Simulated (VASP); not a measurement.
# Si: surface energy

Si, slab, 16 atoms in the cell. PBEsol; PAW potentials Si (PBE set).

Crystal: Si, Fd-3m; Vacuum (Å): 20; k-point spacing in the plane (1/Å): 0.2; Face: (1 0 0); Atomic planes: 16; Starting cell: bulk cell relaxed first with the same functional.

## Input

INCAR.step1:
```
PREC     = Accurate       # precision mode
ENCUT    = 440            # plane-wave cutoff, eV
EDIFF    = 1E-7           # SCF threshold, eV
ISMEAR   = 0              # smearing method
SIGMA    = 0.05           # smearing width, eV
LREAL    = False          # projectors in reciprocal space
LASPH    = True           # aspherical terms in the spheres
ALGO     = Normal         # electronic algorithm
NELM     = 120            # most SCF steps
LWAVE    = False          # write WAVECAR
LCHARG   = False          # write CHGCAR
GGA      = PS             # functional
KPAR     = 4             
```

INCAR.step2, as INCAR.step1 but for:
```
+ LVHAR = True
+ LVACPOTAV = True
+ LDIPOL = True
+ IDIPOL = 3
+ DIPOL = 0.5 0.5 0.5
+ AMIN = 0.01
```

KPOINTS.step1:
```
Automatic mesh
0
Gamma
  9 9 20
  0 0 0
```

KPOINTS.step2:
```
Automatic mesh
0
Gamma
  9 9 1
  0 0 0
```

POSCAR.step1:
```
Si
1.0
    3.8432280970      0.0000000000      0.0000000000
    0.0000000000      3.8432280970      0.0000000000
    1.9216140486      1.9216140486      2.7175726491
Si
2
Direct
    0.0000000000      0.0000000000      0.0000000000
    0.2500000000      0.7500000000      0.5000000000
```

POSCAR.step2:
```
Si
1.0
    3.8432280970      0.0000000000      0.0000000000
    0.0000000000      3.8432280970      0.0000000000
    0.0000000000      0.0000000000     40.3817948663
Si
16
Direct
    0.3750000000      0.3750000000      0.2812848305
    0.3750000000      0.8750000000      0.2476363429
    0.8750000000      0.8750000000      0.3485818057
    0.8750000000      0.3750000000      0.3149333181
    0.3750000000      0.3750000000      0.4158787810
    0.3750000000      0.8750000000      0.3822302933
    0.8750000000      0.8750000000      0.4831757562
    0.8750000000      0.3750000000      0.4495272686
    0.3750000001      0.3750000001      0.5504727314
    0.3750000001      0.8750000001      0.5168242438
    0.8750000001      0.8750000001      0.6177697067
    0.8750000001      0.3750000001      0.5841212190
    0.3750000001      0.3750000001      0.6850666819
    0.3750000001      0.8750000001      0.6514181943
    0.8750000001      0.8750000001      0.7523636571
    0.8750000001      0.3750000001      0.7187151695
```

Commands (each step's output is kept before the next begins):
```
cat potpaw_PBE.64/Si/POTCAR > POTCAR
cp INCAR.step1 INCAR
cp KPOINTS.step1 KPOINTS
cp POSCAR.step1 POSCAR
mpirun -np 4 vasp_std > vasp.out
rm WAVECAR CHG
cp INCAR.step2 INCAR
cp KPOINTS.step2 KPOINTS
cp POSCAR.step2 POSCAR
mpirun -np 4 vasp_std > vasp.out
```

## Result

- Surface energy, atoms not relaxed (J/m²): 2.31
- Work function, upper and lower face (eV): 5.44, 5.44

Work function: 5.44 eV on both faces.

Limits: The atoms keep their starting positions, so the number serves for convergence, not as the relaxed result.

VASP 6.6.1 took 244 s on 4 cores (Intel Xeon 6975P-C (Granite Rapids)), a shared host.
